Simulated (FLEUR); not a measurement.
# free Co(0001) film, 3 layers: parallel and opposed starts

Aim: find out whether free Co(0001) film, 3 layers carries moments, and which collinear order costs least.

Program: FLEUR MaX-R8.1. Level of theory: PBE; all-electron FLAPW film, Dirac cores, scalar-relativistic bands. Results are calculated unless marked as measured.

## Step 1: Set-up

The cell holds 3 atoms: 3 Co. Its edges and angles: a = 2.507 Å, b = 2.507 Å, c = 18.070 Å, α = 90.0°, β = 90.0°, γ = 120.0°. Layers at typed spacings, unrelaxed. Vacuum lies along c.

As a file:

```xyz
3
Lattice="2.5070 0.0000 0.0000 -1.2535 2.1711 0.0000 0.0000 0.0000 18.0700" Properties=species:S:1:pos:R:3
Co    1.2535    0.7237    7.0000
Co    0.0000    1.4474    9.0350
Co    1.2535    0.7237   11.0700
```

## Step 2: Start 1: ferro +++

The parallel start is the test of whether parallel moments hold.

inpgen writes inp.xml from crystal.txt; cutoffs, mixing, functional, smearing and local orbitals are then set in the file. The k list default-1 (kpts.xml, not shown) is a Γ-centred 12×12×1 mesh; where the ranks do not divide the number of points, some are split in two of half the weight.

inp.xml reads:

```
<?xml version="1.0" encoding="UTF-8" standalone="no"?>
<fleurInput fleurInputVersion="0.39">
   <comment>
      Co
   </comment>
   <calculationSetup>
      <cutoffs Kmax="3.66" Gmax="11.0" GmaxXC="11.0" numbands="0"/>
      <scfLoop itmax="120" minDistance="0.00002" maxIterBroyd="15" imix="Anderson" alpha="0.03" precondParam="0.0" spinf="2.0" sdNocoIR="T"/>
      <coreElectrons ctail="T" frcor="F" kcrel="1" coretail_lmax="0"/>
      <xcFunctional name="pbe" relativisticCorrections="F"/>
      <magnetism jspins="2"/>
      <soc l_soc="F" theta="0.0" phi="0.0" spav="F"/>
      <expertModes spex="0" secvar="F"/>
      <geometryOptimization l_f="F" forcealpha="1.0" forcemix="BFGS" epsdisp="0.00001" epsforce="0.00001"/>
      <ldaU l_linMix="F" mixParam="0.05" spinf="1.0"/>
   </calculationSetup>
   <cell>
      <bzIntegration valenceElectrons="51.0" mode="hist" fermiSmearingEnergy="0.00183747">
         <kPointListSelection listName="default-1"/>
         <xi:include xmlns:xi="http://www.w3.org/2001/XInclude" href="kpts.xml"> </xi:include>
      </bzIntegration>
      <xi:include xmlns:xi="http://www.w3.org/2001/XInclude" href="sym.xml"> </xi:include>
      <filmLattice scale="1.0" dVac="12.97" dTilda="15.47">
         <bravaisMatrixFilm>
            <row-1>    4.7375437355433538    -0.0000000791795246</row-1>
            <row-2>   -2.3687717992124133     4.1028332661104852</row-2>
         </bravaisMatrixFilm>
         <vacuumEnergyParameters vacuum="1" spinUp="-.25" spinDown="-.25"/>
      </filmLattice>
   </cell>
   <atomSpecies>
      <species name="Cobalt (Co2.000" element="Co" atomicNumber="27">
         <mtSphere radius="2.24" gridPoints="741" logIncrement="0.016"/>
         <atomicCutoffs lmax="8" lnonsphr="6"/>
         <electronConfig flipSpins="F">
            <coreConfig>(1s1/2) (2s1/2) (2p1/2) (2p3/2)</coreConfig>
            <valenceConfig>(3s1/2) (3p1/2) (3p3/2) (4s1/2) (3d3/2) (3d5/2)</valenceConfig>
            <stateOccupation state="(3d3/2)" spinUp="1.5" spinDown="1.3"/>
            <stateOccupation state="(3d5/2)" spinUp="3.0" spinDown="1.2"/>
         </electronConfig>
         <energyParameters s="4" p="4" d="3" f="4"/>
         <lo type="SCLO" l="0" n="3" eDeriv="0"/>
         <lo type="SCLO" l="1" n="3" eDeriv="0"/>
      </species>
   </atomSpecies>
   <atomGroups>
      <atomGroup species="Cobalt (Co2.000">
         <filmPos label="                   1">-1.000/3.000 1.000/3.000 -3.8456063830</filmPos>
         <filmPos label="                   3">-1.000/3.000 1.000/3.000 3.8456063830</filmPos>
         <force calculate="T" relaxXYZ="TTT"/>
      </atomGroup>
      <atomGroup species="Cobalt (Co2.000">
         <filmPos label="                   2">1.000/3.000 -1.000/3.000 .0000000000</filmPos>
         <force calculate="T" relaxXYZ="TTT"/>
      </atomGroup>
   </atomGroups>
   <output dos="F" band="F" slice="F">
      <bandDOS minEnergy="-.5*Htr" maxEnergy="0.5*Htr" sigma="0.015" storeEVData="T"/>
      <plotting iplot="0" polar="F">
         <plot TwoD="T" vec1="  1.0  0.0  0.0" vec2="  0.0  1.0  0.0" vec3="  0.0  0.0  1.0" zero="  0.0  0.0 -0.5" file="plot"/>
      </plotting>
      <moessbauerParams electricFieldGradient="F" isomerShift="T" coreHyperfine="T" valenceHyperfine="T"/>
   </output>
</fleurInput>
```

crystal.txt reads:

```
Co
&input film=T cartesian=F /
2.50700018054  -0.00000004190  0.00000000000
-1.25350005399  2.17112586459  0.00000000000
0.00000000000  0.00000000000  1.00000000000
1.8897261246
1.0 1.0 1.0

3
27 0.66666666667  0.33333333333  -3.84560638303 : 2.000
27 0.33333333333  0.66666666667  0.00000000000 : 2.000
27 0.66666666667  0.33333333333  3.84560638303 : 2.000

&kpt div1=12 div2=12 div3=1 gamma=T /
```

On the command line:

```
OMP_NUM_THREADS=1 inpgen -f crystal.txt > inpgen.log  # inp.xml is then edited as shown
OMP_NUM_THREADS=1 mpirun -n 4 fleur_MPI > fleur.log
```

Log:

```text
Welcome to FLEUR        (www.flapw.de)
      MaX-Release 8.1          (www.max-centre.eu)

 ========== k-point set info ==========
 Selected k-point list: default-1
 k-point list type: mesh
 0 x 0 x 0
 Number of k points: 20

 ------------Calculation Setup---------------------------
 Number of MPI-tasks      :            4
 Number of PE/node        :            4
 Number of OMP-threads    :            1
 k-points in parallel     :            4
 pe's per k-point         :            1
 No of k-point loops      :            5
 Eigenvalue solver        :       lapack
 Number of basis functions:          273
 Approximate size of matrices (H+S) per k-point:         0.002 GB
 --------------------------------------------------------
 [... lines of the core solver left out ...]
 Iteration:     1   Distance:      31.73511240 me/bohr^3
 [... lines of the core solver left out ...]
 Iteration:     2   Distance:      12.37048075 me/bohr^3
 [... lines of the core solver left out ...]
 Iteration:     3   Distance:      13.48366809 me/bohr^3
 [... lines of the core solver left out ...]
 Iteration:     4   Distance:       6.56776831 me/bohr^3
 [... lines of the core solver left out ...]
 Iteration:     5   Distance:       7.40368660 me/bohr^3
 [... lines of the core solver left out ...]
 Iteration:     6   Distance:       6.59033104 me/bohr^3
 [... lines of the core solver left out ...]
 Iteration:     7   Distance:       4.86326717 me/bohr^3
 [... lines of the core solver left out ...]
[... rest left out ...]

--- out.xml (last complete iteration) ---
<iteration numberForCurrentRun="   42" overallNumber="   42">
         <energyParameters units="Htr">
            <atomicEP atomType="1" spin="1" branch="4s" branchLowest="-3.71" branchHighest="1.37" value="-0.3165648094"/>
            <atomicEP atomType="1" spin="1" branch="4p" branchLowest="-2.34" branchHighest="1.97" value="-0.1776535133"/>
            <atomicEP atomType="1" spin="1" branch="3d" branchLowest="-9.99" branchHighest="-0.15" value="-0.2700333088"/>
            <atomicEP atomType="1" spin="1" branch="4f" branchLowest="-9.99" branchHighest="3.17" value="0.1406885093"/>
            <loAtomicEP atomType="1" spin="1" branch="3s" branchLowest="-32.96" branchHighest="-3.71" value="-3.7125162063"/>
            <loAtomicEP atomType="1" spin="1" branch="3p" branchLowest="-28.21" branchHighest="-2.34" value="-2.3628524163"/>
            <atomicEP atomType="2" spin="1" branch="4s" branchLowest="-3.71" branchHighest="1.37" value="-0.3371604841"/>
            <atomicEP atomType="2" spin="1" branch="4p" branchLowest="-2.35" branchHighest="1.97" value="-0.2000924642"/>
            <atomicEP atomType="2" spin="1" branch="3d" branchLowest="-9.99" branchHighest="-0.15" value="-0.2776949802"/>
            <atomicEP atomType="2" spin="1" branch="4f" branchLowest="-9.99" branchHighest="3.17" value="0.1170992006"/>
            <loAtomicEP atomType="2" spin="1" branch="3s" branchLowest="-32.97" branchHighest="-3.71" value="-3.7179693143"/>
            <loAtomicEP atomType="2" spin="1" branch="3p" branchLowest="-28.22" branchHighest="-2.35" value="-2.3681733724"/>
            <vacuumEP vacuum="1" spin="1" vzIR="-0.2714337322" vzInf="0.0000000000" value="-0.2500000000"/>
            <atomicEP atomType="1" spin="2" branch="4s" branchLowest="-3.62" branchHighest="1.42" value="-0.3186162436"/>
            <atomicEP atomType="1" spin="2" branch="4p" branchLowest="-2.26" branchHighest="2.02" value="-0.1844124240"/>
            <atomicEP atomType="1" spin="2" branch="3d" branchLowest="-9.99" branchHighest="-0.07" value="-0.2107951680"/>
            <atomicEP atomType="1" spin="2" branch="4f" branchLowest="-9.99" branchHighest="3.22" value="0.1306237894"/>
            <loAtomicEP atomType="1" spin="2" branch="3s" branchLowest="-32.92" branchHighest="-3.62" value="-3.6316649276"/>
            <loAtomicEP atomType="1" spin="2" branch="3p" branchLowest="-28.18" branchHighest="-2.26" value="-2.2840924592"/>
            <atomicEP atomType="2" spin="2" branch="4s" branchLowest="-3.63" branchHighest="1.42" value="-0.3469274408"/>
            <atomicEP atomType="2" spin="2" branch="4p" branchLowest="-2.27" branchHighest="2.02" value="-0.2151088116"/>
            <atomicEP atomType="2" spin="2" branch="3d" branchLowest="-9.99" branchHighest="-0.08" value="-0.2219308998"/>
            <atomicEP atomType="2" spin="2" branch="4f" branchLowest="-9.99" branchHighest="3.22" value="0.0983918671"/>
            <loAtomicEP atomType="2" spin="2" branch="3s" branchLowest="-32.93" branchHighest="-3.63" value="-3.6371524291"/>
            <loAtomicEP atomType="2" spin="2" branch="3p" branchLowest="-28.19" branchHighest="-2.27" value="-2.2895356101"/>
            <vacuumEP vacuum="1" spin="2" vzIR="-0.2746347265" vzInf="0.0000000000" value="-0.2500000000"/>
         </energyParameters>
         <bandgap value="0.0089040471" units="eV"/>
         <sumValenceSingleParticleEnergies value="-71.0904521583" units="Htr"/>
         <FermiEnergy value="-0.1828482009" units="Htr"/>
         <valenceDensity>
            <mtCharges spin="1">
               <mtCharge atomType="1" total="8.8008095" s="1.1931211" p="3.1259115" d="4.4701359" f="0.0088408"/>
               <mtCharge atomType="2" total="8.8423702" s="1.1916638" p="3.1653822" d="4.4692724" f="0.0122698"/>
            </mtCharges>
            <mtCharges spin="2">
               <mtCharge atomType="1" total="6.9703744" s="1.1972996" p="3.1569487" d="2.6051822" f="0.0085318"/>
               <mtCharge atomType="2" total="7.0412021" s="1.1994552" p="3.2016189" d="2.6246601" f="0.0120702"/>
            </mtCharges>
            <spinDependentCharge spin="1" total="28.1288322" interstitial="1.5852715" mtSpheres="26.4439892" vacuum1="0.0497858"/>
            <spinDependentCharge spin="2" total="22.8711680" interstitial="1.7778407" mtSpheres="20.9819509" vacuum1="0.0556882"/>
            <totalCharge value="51.0000002359"/>
         </valenceDensity>
         <allElectronCharges>
            <spinDependentCharge spin="1" total="43.1288444" interstitial="1.5852715" mtSpheres="41.4440014" vacuum1="0.0497858"/>
            <spinDependentCharge spin="2" total="37.8711558" interstitial="1.7778407" mtSpheres="35.9819387" vacuum1="0.0556882"/>
            <totalCharge value="81.0000002369"/>
         </allElectronCharges>
         <magneticMomentsInMTSpheres units="muBohr">
            <globalMagMoment atomType="1" vec="0.00000   0.00000   1.83044"/>
            <localMagMoment atomType="1" vec="0.00000   0.00000   1.83044"/>
            <globalMagMoment atomType="2" vec="0.00000   0.00000   1.80118"/>
            <localMagMoment atomType="2" vec="0.00000   0.00000   1.80118"/>
         </magneticMomentsInMTSpheres>
         <moessbauerParams unitsHFF="kG" unitsIS="e/bohr^3" unitsEFG="Htr/bohr^2">
            <coreHyperfineField atomType="1" hffTotal="-510.48803" isTotal="17076.56415">
               <shell n="1" l="0" hff="-5.20786" isomerShift="15585.69107"/>
               <shell n="2" l="0" hff="-506.86285" isomerShift="1482.02904"/>
               <shell n="2" l="1" hff="1.58268" isomerShift="8.84403"/>
            </coreHyperfineField>
            <coreHyperfineField atomType="2" hffTotal="-512.90269" isTotal="17076.48767">
               <shell n="1" l="0" hff="-5.20477" isomerShift="15585.64688"/>
               <shell n="2" l="0" hff="-509.29054" isomerShift="1481.99724"/>
               <shell n="2" l="1" hff="1.59263" isomerShift="8.84355"/>
            </coreHyperfineField>
            <isomerShift atomType="1" nucleusRadius="0.0000919" averageDensity="17299.79359"/>
            <isomerShift atomType="2" nucleusRadius="0.0000919" averageDensity="17299.68507"/>
         </moessbauerParams>
         <totalEnergy value="    -4180.3720337136" units="Htr">
            <sumOfEigenvalues value="    -2449.7730193159">
               <coreElectrons value="-2378.6825671576"/>
               <valenceElectrons value="-71.0904521583"/>
            </sumOfEigenvalues>
            <densityCoulombPotentialIntegral value="-6459.4266274576"/>
            <densityEffectivePotentialIntegral value="-6691.8801680251"/>
            <chargeDenXCDenIntegral value="-179.0139630641"/>
            <FockExchangeEnergyValence value="0.0000000000"/>
            <FockExchangeEnergyCore value="0.0000000000"/>
            <atomTypeDependentContributions atomType="1">
               <electronNucleiInteractionDifferentMTs value="3333.2567493041"/>
               <MadelungTerm value="-9.2749840785"/>
            </atomTypeDependentContributions>
            <atomTypeDependentContributions atomType="2">
               <electronNucleiInteractionDifferentMTs value="1667.3795095190"/>
               <MadelungTerm value="-3.8406627285"/>
            </atomTypeDependentContributions>
            <tkbTimesEntropy value="0.0009787775"/>
            <freeEnergy value="-4180.3730124911"/>
            <extrapolationTo0K value="-4180.3725231023"/>
         </totalEnergy>
         <densityConvergence units="me/bohr^3">
            <chargeDensity spin="1" distance="0.0000027562"/>
            <chargeDensity spin="2" distance="0.0000049785"/>
            <overallChargeDensity distance="0.0000053449"/>
            <spinDensity distance="0.0000060164"/>
         </densityConvergence>
      </iteration>
```

It took 45 s on 4 MPI ranks of Arm Neoverse V1, shared host; peak memory 0.26 GiB.

Spin moment in the muffin-tin sphere by atom:

```csv
atom,spin moment in the muffin-tin sphere (μB)
Co1,1.83
Co2,1.80
Co3,1.83
```

Read from the output:

- free energy: -113753.7447 eV
- program's band gap on this mesh (in a metal only a level spacing): 0.008904 eV
- magnetization: 5.258 μB
- final state: ferromagnetic

After 42 cycles the largest moment stands at 1.83 μB.

## Step 3: Start 2: ferri +-+

Another pattern of signs weighs the neighbour shells otherwise.

Changes to inp.xml since step 2:

```diff
@@ -44,2 +44,15 @@
       </species>
+      <species name="Cobalt (Co-2.000" element="Co" atomicNumber="27">
+         <mtSphere radius="2.24" gridPoints="741" logIncrement="0.016"/>
+         <atomicCutoffs lmax="8" lnonsphr="6"/>
+         <electronConfig flipSpins="F">
+            <coreConfig>(1s1/2) (2s1/2) (2p1/2) (2p3/2)</coreConfig>
+            <valenceConfig>(3s1/2) (3p1/2) (3p3/2) (4s1/2) (3d3/2) (3d5/2)</valenceConfig>
+            <stateOccupation state="(3d3/2)" spinUp="1.3" spinDown="1.5"/>
+            <stateOccupation state="(3d5/2)" spinUp="1.2" spinDown="3.0"/>
+         </electronConfig>
+         <energyParameters s="4" p="4" d="3" f="4"/>
+         <lo type="SCLO" l="0" n="3" eDeriv="0"/>
+         <lo type="SCLO" l="1" n="3" eDeriv="0"/>
+      </species>
    </atomSpecies>
@@ -51,3 +64,3 @@
       </atomGroup>
-      <atomGroup species="Cobalt (Co2.000">
+      <atomGroup species="Cobalt (Co-2.000">
          <filmPos label="                   2">1.000/3.000 -1.000/3.000 .0000000000</filmPos>
```

Changes to crystal.txt since step 2:

```diff
@@ -10,3 +10,3 @@
 27 0.66666666667  0.33333333333  -3.84560638303 : 2.000
-27 0.33333333333  0.66666666667  0.00000000000 : 2.000
+27 0.33333333333  0.66666666667  0.00000000000 : -2.000
 27 0.66666666667  0.33333333333  3.84560638303 : 2.000
```

Log:

```text
[banner, memory and clock lines left out]
Welcome to FLEUR        (www.flapw.de)
      MaX-Release 8.1          (www.max-centre.eu)

 ========== k-point set info ==========
 Selected k-point list: default-1
 k-point list type: mesh
 0 x 0 x 0
 Number of k points: 20

 ------------Calculation Setup---------------------------
 Number of PE/node        :            4
 Number of OMP-threads    :            1
 k-points in parallel     :            4
 pe's per k-point         :            1
 No of k-point loops      :            5
 Eigenvalue solver        :       lapack
 Number of basis functions:          273
 Approximate size of matrices (H+S) per k-point:         0.002 GB
 [... lines of the core solver left out ...]
 Iteration:     1   Distance:      38.46873752 me/bohr^3
 [... lines of the core solver left out ...]
 Iteration:     2   Distance:      19.25168357 me/bohr^3
 [... lines of the core solver left out ...]
 Iteration:     3   Distance:      14.45155599 me/bohr^3
 [... lines of the core solver left out ...]
 Iteration:     4   Distance:       8.35284048 me/bohr^3
 [... lines of the core solver left out ...]
 Iteration:     5   Distance:       8.51885729 me/bohr^3
 [... lines of the core solver left out ...]
 Iteration:     6   Distance:       7.15119392 me/bohr^3
 [... lines of the core solver left out ...]
 Iteration:     7   Distance:       6.01747552 me/bohr^3
 [... lines of the core solver left out ...]
[... rest left out ...]

--- out.xml (last complete iteration) ---
<iteration numberForCurrentRun="   95" overallNumber="   95">
         [... left out ...]
         <bandgap value="0.0089040893" units="eV"/>
         <sumValenceSingleParticleEnergies value="-71.0904770095" units="Htr"/>
         <FermiEnergy value="-0.1828486827" units="Htr"/>
         <valenceDensity>
            <mtCharges spin="1">
               <mtCharge atomType="1" total="8.8008095" s="1.1931211" p="3.1259115" d="4.4701360" f="0.0088408"/>
               <mtCharge atomType="2" total="8.8423702" s="1.1916638" p="3.1653822" d="4.4692724" f="0.0122698"/>
            </mtCharges>
            <mtCharges spin="2">
               <mtCharge atomType="1" total="6.9703744" s="1.1972996" p="3.1569487" d="2.6051823" f="0.0085318"/>
               <mtCharge atomType="2" total="7.0412021" s="1.1994552" p="3.2016189" d="2.6246602" f="0.0120702"/>
            </mtCharges>
            <spinDependentCharge spin="1" total="28.1288322" interstitial="1.5852714" mtSpheres="26.4439893" vacuum1="0.0497858"/>
            <spinDependentCharge spin="2" total="22.8711680" interstitial="1.7778407" mtSpheres="20.9819509" vacuum1="0.0556882"/>
            <totalCharge value="51.0000002359"/>
         </valenceDensity>
         [... left out ...]
         <magneticMomentsInMTSpheres units="muBohr">
            <globalMagMoment atomType="1" vec="0.00000   0.00000   1.83044"/>
            <localMagMoment atomType="1" vec="0.00000   0.00000   1.83044"/>
            <globalMagMoment atomType="2" vec="0.00000   0.00000   1.80118"/>
            <localMagMoment atomType="2" vec="0.00000   0.00000   1.80118"/>
         </magneticMomentsInMTSpheres>
         [... left out ...]
         <totalEnergy value="    -4180.3720337145" units="Htr">
            <sumOfEigenvalues value="    -2449.7730591178">
               <coreElectrons value="-2378.6825821083"/>
               <valenceElectrons value="-71.0904770095"/>
            </sumOfEigenvalues>
            <densityCoulombPotentialIntegral value="-6459.4266673705"/>
            <densityEffectivePotentialIntegral value="-6691.8802078410"/>
            <chargeDenXCDenIntegral value="-179.0139629893"/>
            <FockExchangeEnergyValence value="0.0000000000"/>
            <FockExchangeEnergyCore value="0.0000000000"/>
         [... left out ...]
            <tkbTimesEntropy value="0.0009787773"/>
            <freeEnergy value="-4180.3730124918"/>
            <extrapolationTo0K value="-4180.3725231032"/>
         </totalEnergy>
         <densityConvergence units="me/bohr^3">
            <chargeDensity spin="1" distance="0.0000034341"/>
            <chargeDensity spin="2" distance="0.0000101335"/>
            <overallChargeDensity distance="0.0000105010"/>
            <spinDensity distance="0.0000108945"/>
         </densityConvergence>
      </iteration>
```

Run time: 1.7 min. Hardware: 4 MPI ranks; peak memory 0.26 GiB.

Spin moment in the muffin-tin sphere by atom:

```csv
atom,spin moment in the muffin-tin sphere (μB)
Co1,1.83
Co2,1.80
Co3,1.83
```

Read from the output:

* free energy: -113753.7447 eV
* program's band gap on this mesh (in a metal only a level spacing): 0.008904 eV
* magnetization: 5.258 μB
* final state: ferromagnetic

The typed pattern was not kept: a seeded moment turned or collapsed.

It lies level with the first start, and its largest moment is 1.83 μB against 1.83 μB.

[end of part 1 of 2]

[Logs and program files are shortened in this print: banners, set-up blocks, solver, clock and traceback lines can be left out without a mark of their own.]

[Logs are printed without paths, hosts, clocks, repeated set-up lines and the standing remarks that a program may print on its own settings, such as how far it seeks lower states.]

[Hosts, paths, dates, database ids (printed as entryN), source tags and the programs' standing remarks are cut or masked in the printed files.]

[Where a cell is said to come from a database of computed structures, the database is the Materials Project.]
